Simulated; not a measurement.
## Ordered cells of (Al,Ga)N on the zincblende lattice

Small ordered supercells, each relaxed with r2SCAN; x is the share of Ga. They stand for particular orderings, not for the random alloy. The cells were built from prototypes, so some may not be known phases; spin polarisation is off.

- AlGaN2 (P-4m2, 4 atoms): space group P-4m2 (No. 115), tetragonal; conventional cell a = 3.138 Å, c = 4.423 Å, 10.89 Å³ an atom. Al is surrounded by 4 N at 1.89 Å; N is surrounded by 2 Al at 1.89 Å and 2 Ga at 1.95 Å; Ga is surrounded by 4 N at 1.95 Å.
- AlGaN2 (P-4m2, 8 atoms): the symmetry is P-4m2 (No. 115, tetragonal); conventional cell a = 3.138 Å, c = 8.851 Å, 10.89 Å³ an atom. Around Al lie 4 N at 1.89–1.90 Å; around N lie 4 Al at 1.90 Å; around N lie 2 Al at 1.89 Å and 2 Ga at 1.95 Å; around Ga lie 4 N at 1.94–1.95 Å; around N lie 4 Ga at 1.94 Å.
- AlGa3N4 (R3m, 8 atoms): the symmetry is R3m (No. 160, trigonal); a = 3.158 Å, c = 30.948 Å in the conventional setting, 11.14 Å³ an atom. Around Al lie 4 N at 1.88–1.92 Å; around Ga lie 4 N at 1.94–1.96 Å; around Ga lie 4 N at 1.94–1.95 Å; around N lie 3 Al at 1.92 Å and 1 Ga at 1.96 Å; around N lie 4 Ga at 1.94–1.95 Å; around N lie 1 Al at 1.88 Å and 3 Ga at 1.94 Å.
- AlGa3N4 (Pmm2, 8 atoms): it is orthorhombic, Pmm2 (No. 25); a = 3.158 Å, b = 6.318 Å, c = 4.463 Å in the conventional setting, 11.13 Å³ an atom. Around Al lie 4 N at 1.89–1.90 Å; around N lie 2 Al at 1.90 Å and 2 Ga at 1.96 Å; around Ga lie 4 N at 1.94–1.96 Å; around N lie 1 Al at 1.89 Å and 3 Ga at 1.95 Å; around Ga lie 4 N at 1.94–1.95 Å; around N lie 4 Ga at 1.94 Å.

d is direct, i indirect.
```csv
cell,x,volume (Å³/atom),"gap, PBE (eV)","gap, r2SCAN (eV)","gap, HSE06 (eV)"
AlN (zincblende),0,10.43,3.33 i (Γ → X),3.94 i (Γ → X),4.55 i (Γ → X)
"AlGaN2 (P-4m2, 4 atoms)",0.500,10.89,2.85 d (Γ),3.37 d (Γ),4.16 d (Γ)
"AlGaN2 (P-4m2, 8 atoms)",0.500,10.89,2.76 d (Γ),3.26 d (Γ),4.06 d (Γ)
"AlGa3N4 (R3m, 8 atoms)",0.750,11.14,2.17 d (Γ),2.62 d (Γ),3.44 d (Γ)
"AlGa3N4 (Pmm2, 8 atoms)",0.750,11.13,2.26 d (Γ),2.72 d (Γ),–
GaN (zincblende),1,11.37,1.76 d (Γ),2.17 d (Γ),3.01 d (Γ)
```

Against the straight line between the end members the volume departs by -0.1 % (AlGaN2 (P-4m2, 4 atoms)), -0.1 % (AlGaN2 (P-4m2, 8 atoms)), 0.0 % (AlGa3N4 (R3m, 8 atoms)), -0.1 % (AlGa3N4 (Pmm2, 8 atoms)).

The meshes of the hybrids are coarse, so their gaps aren't converged to the digits shown.

Run times: 31 timed runs behind this (inputs of 2 to 8 atoms) took 0.28 s to 2.9 min of wall time each (median 13 s), on 2 to 8 threads of various AMD EPYC, Arm Neoverse and Intel Xeon processors, plus one NVIDIA H100 GPU for 2 of the runs. Of these: PBE band structure (6 runs), 0.28 to 18 s each on 2 to 8 threads; r2SCAN single point (6 runs), 0.4 to 28 s each on 2 to 8 threads; PBE relaxation (6 runs), 1.4 s to 1.7 min each on 2 to 8 threads; r2SCAN relaxation (6 runs), 1.3 to 88 s each on 2 to 8 threads; HSE06 single point (5 runs), 6.2 s to 2.9 min each on 2 to 8 threads, plus one NVIDIA H100 GPU for 2 of the runs. Each time covers all that its run computed. The hosts were shared, so the times are rough. The program was a development build.
